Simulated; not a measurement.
All numbers below come from DFT PBE, scalar-relativistic, plane waves, PAW. All cells share a 420 eV cutoff and Γ-centred k meshes spaced at most about 0.3 Å⁻¹ (about 0.25 or finer for metals, 2π included). No spin polarisation.

Each guess is relaxed in cell and atoms at zero pressure, on a coarse mesh first where it starts far from rest and then on a converged one. The steps can't lower the symmetry of the start, but it can rise. Energies are static (0 K, no zero-point motion).

Two unrelaxed guesses for Al2BAs2:

Guess 1.

```xyz
5
Lattice="3.2004 0.0000 0.0000 -1.6002 2.7717 0.0000 0.0000 0.0000 8.3677" Properties=species:S:1:pos:R:3 pbc="T T T"
Al    0.0000    1.8478    1.1799
Al    1.6002    0.9239    7.1879
B     0.0000    0.0000    0.0000
As    0.0000    1.8478    5.5813
As    1.6002    0.9239    2.7865
```

Guess 2.

```xyz
5
Lattice="-2.2347 2.2347 4.5587 2.2347 -2.2347 4.5587 2.2347 2.2347 -4.5587" Properties=species:S:1:pos:R:3 pbc="T T T"
Al    0.0000    0.0000    7.2255
Al    0.0000    0.0000    1.8920
B     0.0000    0.0000    4.5587
As    0.0000    2.2347    2.2794
As    2.2347    0.0000    2.2794
```

Question: Do they relax into the same structure? If not, which is lower?

Answer: No. Guess 1 ends lower, by 0.41 eV/atom. Guess 1: P-3m1 at 14.8 Å³/atom → P-3m1 at 17.3 Å³/atom; Guess 2: I4/mmm at 18.2 Å³/atom → I4/mmm at 18.5 Å³/atom. Counting As or B atoms around Al (for each partner element, those within 1.25 times its shortest distance or 1.15 times the sum of covalent radii, where it is the nearest in units of that sum or under 1.3), the end of guess 1 has Al 6 and the end of guess 2 has Al 5. End of guess 1. Conventional cell: a = 3.012 Å, c = 10.981 Å. Around Al lie 3 B at 2.21 Å and 3 As at 2.75 Å; around B lie 6 Al at 2.21 Å; around As lie 3 Al at 2.75 Å and 6 As at 3.01 Å. End of guess 2. Conventional cell: a = 5.215 Å, c = 6.796 Å. Around Al lie 1 B at 2.09 Å, 1 Al at 2.61 Å and 4 As at 2.64 Å; B is surrounded by 2 Al at 2.09 Å; around As lie 4 Al at 2.64 Å.

Ends held by symmetry can be saddle points. Even the lowest of the cells shown lies +0.24 eV/atom against the elements. Weakly bound directions are ill-defined at this level, which has no dispersion term (P-3m1), and this can change margins and order among such cells. In P-3m1, I4/mmm an odd number of electrons in the primitive cell allows no gap without spin; a larger cell or a magnetic state could open one. Some candidate types were left out of the draw beforehand, so a known form may be missing.
